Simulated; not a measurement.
Co started on a Sr site in rocksalt SrO, 64 atoms, charge −1

Level of theory: DFT, PBEsol, PAW, plane waves.

Command:

```sh
dft run in.yaml --threads 8 --pin off --max-ram 118750MiB --runs-dir r --events-out ev --progress --plain --backend cuda --devices 0, --max-vram 170GiB
```

The input less its lattice and atoms:

```yaml
crystal:
  symmetry: { detect: false }
kpoints:
  mp_grid: { grid: [1, 1, 1], shift: [0.25, 0.25, 0.25] }
hamiltonian:
  xc: pbesol
total_charge: -1
scf:
  occupations: { method: fermi_dirac, width: 0.01 }
relax:
  f_tol: 0.03
  max_steps: 80
  escape_saddle: false
  adjacent_minimum: "off"
output:
  forces: true
  eigenvalues: true
  populations: true
  charged_corrections: { epsilon: 14.5 }
```

Start:

```xyz
64
Lattice="10.2455 0.0000 0.0000 0.0000 10.2455 0.0000 0.0000 0.0000 10.2455" Properties=species:S:1:pos:R:3 pbc="T T T"
O     2.5715   10.2372    0.0037
O     2.5706   10.2037    5.1404
O     2.5527    5.1259   10.2413
O     2.5502    5.1232    5.1042
O     7.6991   10.2300    0.0115
O     7.6896   10.2352    5.1128
O     7.6857    5.0955   10.2216
O     7.7153    5.1121    5.1122
O    10.2183    2.5397   10.2356
O     0.0105    2.5490    5.1222
O     0.0102    7.6490    0.0219
O     0.0348    7.6996    5.1247
O     5.1352    2.5548   10.2226
O     5.1166    2.5773    5.1054
O     5.1069    7.6789   10.2377
O     5.1553    7.6690    5.1236
O     0.0322    0.0209    2.5501
O     0.0101    0.0658    7.6741
O    10.2413    5.1085    2.5795
O    10.2407    5.1396    7.6631
O     5.1149   10.2452    2.5345
O     5.1747    0.0353    7.7329
O     5.1182    5.1350    2.5721
O     5.1381    5.1436    7.6744
O     2.5545    2.5142    2.5411
O     2.5567    2.5510    7.6786
O     2.5782    7.6674    2.5762
O     2.5966    7.6817    7.6929
O     7.6937    2.5775    2.5699
O     7.6956    2.6027    7.6505
O     7.6852    7.6929    2.5888
O     7.6873    7.6306    7.6698
Sr    0.0120    0.0198    0.0187
Sr    0.0119    0.0030    5.0840
Sr   10.2311    5.1552   10.2355
Sr   10.2119    5.1361    5.1439
Sr    5.1067   10.2445   10.2315
Sr    5.1396   10.2304    5.1379
Sr    5.1200    5.1101   10.2292
Sr    2.5335    2.5539   10.2363
Sr    2.5922    2.5395    5.1314
Sr    2.5520    7.6602    0.0160
Sr    2.5666    7.6682    5.1109
Sr    7.6813    2.5393   10.2280
Sr    7.6943    2.5688    5.1283
Sr    7.7043    7.7038   10.2415
Sr    7.6589    7.6551    5.1159
Sr    2.5542   10.2234    2.5439
Sr    2.5452    0.0072    7.7102
Sr    2.5730    5.1295    2.5880
Sr    2.5566    5.1006    7.6784
Sr    7.6643   10.2380    2.5435
Sr    7.6898    0.0140    7.6874
Sr    7.6747    5.1465    2.5286
Sr    7.6626    5.1081    7.6657
Sr   10.2441    2.5509    2.5518
Sr    0.0386    2.5536    7.6589
Sr    0.0227    7.6916    2.5533
Sr   10.2322    7.6799    7.6614
Sr    5.0886    2.5812    2.5960
Sr    5.0947    2.5781    7.6953
Sr    5.0903    7.6807    2.5798
Sr    5.0956    7.6919    7.7290
Co    5.0747    5.1078    5.1079
```

Steps:

```csv
step,energy less the first (eV),largest force component (eV/Å)
start,0.000,0.866
1,-0.601,0.212
2,-0.660,0.242
3,-0.735,0.311
4,-0.843,0.366
5,-1.016,0.490
6,-1.226,0.341
7,-1.356,0.069
8,-1.358,0.010
```

A structure on the way, about -0.66 eV from the start:

```
O Sr Co
1.0
    10.24549    0.00000    0.00000
     0.00000   10.24549    0.00000
     0.00000    0.00000   10.24549
O Sr Co
32 31 1
Cartesian
  2.5631 10.2430 10.2450
  2.5722 10.2398 5.1231
  2.5692 5.1205 10.2445
  2.5812 5.1172 5.1187
  7.6880 10.2408 0.0003
  7.6803 10.2434 5.1206
  7.6797 5.1181 10.2421
  7.7705 5.1194 5.1176
  10.2430 2.5548 10.2432
  0.0073 2.5630 5.1202
  0.0020 7.6777 0.0016
  0.0141 7.6804 5.1220
  5.1236 2.5664 10.2400
  5.1198 2.5617 5.1186
  5.1221 7.6750 10.2403
  5.1228 7.7064 5.1216
  0.0056 0.0008 2.5577
  0.0033 0.0076 7.6834
  0.0069 5.1205 2.5653
  0.0063 5.1252 7.6755
  5.1233 10.2446 2.5656
  5.1290 0.0064 7.6826
  5.1190 5.1211 2.5606
  5.1206 5.1220 7.7053
  2.5636 2.5554 2.5581
  2.5615 2.5594 7.6805
  2.5664 7.6788 2.5623
  2.5677 7.6815 7.6835
  7.6836 2.5631 2.5617
  7.6839 2.5669 7.6761
  7.6827 7.6809 2.5652
  7.6844 7.6756 7.6783
  0.0009 0.0007 0.0005
  0.0012 10.2439 5.1165
  10.2440 5.1250 10.2417
  0.0198 5.1226 5.1241
  5.1209 10.2444 10.2419
  5.1262 0.0021 5.1233
  5.1246 5.1200 0.0015
  2.5694 2.5704 10.2440
  2.6177 2.6085 5.1219
  2.5702 7.6692 10.2454
  2.6168 7.6362 5.1201
  7.6742 2.5695 10.2422
  7.6388 2.6220 5.1216
  7.6750 7.6733 10.2427
  7.6279 7.6181 5.1200
  2.5713 10.2431 2.5682
  2.5701 10.2448 7.6751
  2.6154 5.1212 2.6126
  2.6161 5.1180 7.6345
  7.6710 10.2428 2.5686
  7.6735 10.2443 7.6706
  7.6375 5.1230 2.6181
  7.6310 5.1187 7.6195
  0.0002 2.5696 2.5690
  0.0043 2.5672 7.6693
  0.0023 7.6724 2.5691
  10.2444 7.6718 7.6686
  5.1193 2.6167 2.6177
  5.1194 2.6163 7.6338
  5.1175 7.6312 2.6174
  5.1168 7.6281 7.6338
  4.9720 5.0616 5.0689
```

End:

```
O Sr Co
1.0
    10.24549    0.00000    0.00000
     0.00000   10.24549    0.00000
     0.00000    0.00000   10.24549
O Sr Co
32 31 1
Direct
  0.24981 0.99834 0.99835
  0.25045 0.00021 0.49903
  0.25046 0.49902 0.00023
  0.26488 0.49498 0.49506
  0.75036 0.00032 0.00032
  0.75148 0.00511 0.50035
  0.75150 0.50035 0.00509
  0.77768 0.50220 0.50220
  0.99861 0.24948 0.99838
  0.00051 0.25021 0.49903
  0.00059 0.75008 0.00034
  0.00541 0.75122 0.50037
  0.49932 0.25024 0.00019
  0.49528 0.26445 0.49495
  0.50066 0.75122 0.00510
  0.50246 0.77740 0.50219
  0.99863 0.99838 0.24949
  0.00059 0.00034 0.75009
  0.00055 0.49903 0.25024
  0.00537 0.50037 0.75121
  0.49932 0.00023 0.25021
  0.50067 0.00510 0.75123
  0.49536 0.49500 0.26455
  0.50248 0.50223 0.77743
  0.24388 0.24355 0.24355
  0.25039 0.25010 0.74782
  0.25040 0.74781 0.25012
  0.25247 0.74889 0.74891
  0.74810 0.25010 0.25010
  0.74911 0.25217 0.74883
  0.74912 0.74885 0.25217
  0.75065 0.75040 0.75040
  0.99946 0.99919 0.99919
  0.99941 0.99914 0.50023
  0.99942 0.50023 0.99915
  0.00854 0.50139 0.50140
  0.50052 0.99915 0.99914
  0.50166 0.00829 0.50138
  0.50167 0.50138 0.00830
  0.24961 0.24934 0.99805
  0.24875 0.24848 0.49680
  0.25217 0.74856 0.99992
  0.26097 0.74802 0.49945
  0.74884 0.25189 0.99990
  0.74828 0.26070 0.49942
  0.74898 0.74869 0.00142
  0.74474 0.74447 0.50127
  0.24962 0.99805 0.24933
  0.25216 0.99992 0.74858
  0.24880 0.49679 0.24852
  0.26099 0.49944 0.74800
  0.74884 0.99991 0.25188
  0.74897 0.00142 0.74869
  0.74827 0.49943 0.26070
  0.74475 0.50128 0.74448
  0.99834 0.24934 0.24933
  0.00019 0.25189 0.74857
  0.00020 0.74856 0.25190
  0.00169 0.74869 0.74870
  0.49709 0.24848 0.24847
  0.49970 0.26072 0.74799
  0.49972 0.74800 0.26070
  0.50155 0.74449 0.74451
  0.44423 0.44383 0.44396
```

Self-consistency was reached.

Time: 8.9 s of wall time on one NVIDIA GB200 with 8 processor threads, on a host shared with other runs; peak host memory 1.9 GiB.

Question: How much energy did the relaxation gain, and which atom moved most?

Answer: 1.36 eV in 8 steps, from a start with small random displacements; atom 64 (Co) moved 0.95 Å, the median atom 0.05 Å (drift of the whole cell removed).

The run had no spin, and a state with a moment may lie lower. The one k point has no symmetry partners, which can distort the end along one axis.
